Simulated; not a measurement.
# Ga2SbN (ordering on zincblende) by several functionals

All numbers come from an electronic-structure code. All values are calculated for a non-magnetic cell, which may be hypothetical.

The cell is an ordered 8-atom cell of Ga2SbN on the zincblende lattice (P-4m2); cell and atoms were relaxed with r2SCAN. The symmetry is P-4m2 (No. 115, tetragonal); a = 3.792 Å, c = 10.412 Å in the conventional setting, 18.72 Å³ an atom. Around N lie 4 Ga at 2.07–2.12 Å; around Ga lie 4 N at 2.07 Å; around Ga lie 2 N at 2.12 Å and 2 Sb at 2.58 Å; around Sb lie 4 Ga at 2.54–2.58 Å; around Ga lie 4 Sb at 2.54 Å.

```cif
data_structure
_symmetry_space_group_name_H-M 'P-4m2'
_symmetry_Int_Tables_number 115
_cell_length_a 3.7923
_cell_length_b 3.7923
_cell_length_c 10.4116
_cell_angle_alpha 90.000
_cell_angle_beta 90.000
_cell_angle_gamma 90.000
_cell_volume 149.73
loop_
_atom_site_label
_atom_site_type_symbol
_atom_site_symmetry_multiplicity
_atom_site_Wyckoff_symbol
_atom_site_fract_x
_atom_site_fract_y
_atom_site_fract_z
_atom_site_occupancy
N1 N 2 g 0.50000 0.00000 0.07890 1
Ga1 Ga 1 b 0.50000 0.50000 0.00000 1
Ga2 Ga 2 e 0.00000 0.00000 0.83088 1
Sb1 Sb 2 g 0.50000 0.00000 0.66244 1
Ga3 Ga 1 c 0.50000 0.50000 0.50000 1
```

Relaxed lattice by functional, symmetry kept:

| functional | k mesh | a (Å) | c (Å) | volume (Å³/atom) |
| --- | --- | --- | --- | --- |
| PBE | 6×6×2 | 3.718 | 11.360 | 19.62 |
| r2SCAN | 6×6×2 | 3.792 | 10.412 | 18.72 |

Band edges at fixed r2SCAN geometry:
```csv
level,k mesh,gap (eV),kind,edges,least direct gap (eV)
PBE,6×6×4,none (overlap 0.16),–,–,–
PBE+SOC,6×6×4,none (overlap 0.30),–,–,–
r2SCAN,6×6×4,none (overlap 0.16),–,–,–
```
All runs use a smearing of 0.02 eV.
Wave cutoffs: 420 eV, 500 eV (r2SCAN).
Points off the special ones are mesh points or PBE's searched band edges, reused at the other levels.

With r2SCAN the bands overlap by 0.16 eV (counted from 1, band 46 peaks at Z–R (0.33 of the way from Z) and band 47 bottoms out at X): no gap. With PBE+SOC the bands overlap by 0.30 eV (counted from 1, band 92 peaks at Z and band 93 bottoms out at X): no gap.

No level opens a gap, but no hybrid is among them, and semilocal functionals can close a real gap.

Only the levels marked +SOC include spin-orbit coupling.

Overlapping bands make a metal at that level, for which these meshes are coarse; small forces, stresses and energy differences are uncertain. A small overlap in a semilocal functional can be an artefact that a hybrid or GW lifts.

Timing: 5 timed runs behind this (inputs of 8 atoms) took 22 s to 2.5 min of wall time each (median 24 s), on 2 threads of AMD EPYC 7R13 (Zen 3), plus one NVIDIA H100 GPU for one of the runs. Among them: PBE band structure, 22 s on 2 threads; r2SCAN single point, 23 s on 2 threads; PBE relaxation, 69 s on 2 threads; r2SCAN relaxation, 2.5 min on 2 threads. Launch command of the longest: `dft run input.yaml --threads 2 --pin off --max-ram 20275MiB --backend cpu --events-out ev --progress --plain --runs-dir out`. This isn't a like-for-like benchmark. The hosts were shared, and the program was a development build.
